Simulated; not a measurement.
Theory: DFT PBE, scalar-relativistic, plane waves, PAW. Settings: cutoff 420 eV, Γ-centred meshes spaced at most about 0.3 Å⁻¹, and about 0.25 Å⁻¹ or finer for metals (2π included), Gaussian smearing. No spin polarisation.

These are static total energies at zero pressure.

Question: Which of these relaxed structures of SiP₅ is the lowest in energy?
A. Space group P-6m2 (No. 187), hexagonal, a = 2.720 Å, c = 14.105 Å. Around Si lie 6 P at 2.60 Å and 6 Si at 2.72 Å; around P on a site of symmetry 3m lie 3 Si at 2.60 Å and 6 P at 2.72 Å; P on a second site of symmetry 3m is surrounded by 9 P at 2.66–2.72 Å; P on a site of symmetry -6m2 has 12 P at 2.66–2.72 Å.
B. Space group C2/m (No. 12), monoclinic, a = 10.460 Å, b = 10.173 Å, c = 4.654 Å, β = 96.8°. Si has 1 Si at 2.27 Å and 2 P at 2.28 Å; P on a site of symmetry 1 is surrounded by 3 P at 2.22–2.27 Å; P on a second site of symmetry 1 is surrounded by 2 P at 2.24–2.25 Å and 1 Si at 2.28 Å; around P on a site of symmetry m lie 3 P at 2.22–2.28 Å.
C. Space group P3m1 (No. 156), trigonal, a = 3.451 Å, c = 9.808 Å. Si is surrounded by 3 P at 2.27 Å and 3 P at 2.80 Å; P on its first site is surrounded by 3 P at 2.32 Å and 3 Si at 2.80 Å; around P on its second site lie 3 P at 2.32 Å; around P on its third site lie 3 Si at 2.27 Å; 2 more sites not described.

Answer: C. The next of these, B, lies 80 meV/atom higher. Counting P atoms around Si (those within 1.25 times the shortest such distance or 1.15 times the sum of covalent radii, 1.27 where that leaves under three; a plus sign parts nearer from farther groups; the shortest distance is added where it exceeds 1.18 times the sum of covalent radii): C has Si 3+3; B has Si 2; A has Si 6 from 2.6 Å. C holds P–P nets (shortest 2.31 Å); B holds Si–Si pairs (shortest 2.27 Å) and P–P chains (shortest 2.22 Å) (bonds between like non-metal atoms; other contacts aren't counted). All come from invented guesses. The lowest form computed isn't among them: it has space group P-3m1 (No. 164), 21.6 Å³/atom and lies 56 meV/atom below the best shown. Even the lowest of the cells shown lies +0.03 eV/atom against the elements.

No dispersion correction is applied, so the spacing and binding between layers, chains or molecules are poorly described (P3m1, C2/m, P-6m2), and this can change margins and order among such cells. In P3m1, P-6m2 an odd number of electrons in the primitive cell allows no gap without spin; a larger cell or a magnetic state could open one. Cells relaxed within their symmetry can be saddle points. Some candidate types were left out of the draw beforehand, so a known form may be missing.
